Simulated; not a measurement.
System: Gd2O3, 5 atoms in the cell.

The calculation used PBE, all-electron LAPW, point nucleus (development build).

k-mesh 5×5×3 Γ-centred; Fermi–Dirac smearing of 0.05 eV; starting moments Gd1 7, Gd2 -7 μB; no spin–orbit coupling.

```
CELL_PARAMETERS angstrom
3.74000 0.00000 0.00000
-1.87000 3.23894 0.00000
0.00000 0.00000 5.88000
ATOMIC_POSITIONS crystal
Gd 0.33333 0.66667 0.25000
Gd 0.66667 0.33333 0.75000
O 0.00000 0.00000 0.00000
O 0.33333 0.66667 0.64500
O 0.66667 0.33333 0.35500
```

(1) Is the cell under compression or tension, and by how much?

Answers

(1) The pressure is 1.98 GPa, so at these settings the cell is compressed and would expand.

The cell is a model and need not be the structure known for this compound. With an open f shell the self-consistent state may not be the lowest one.
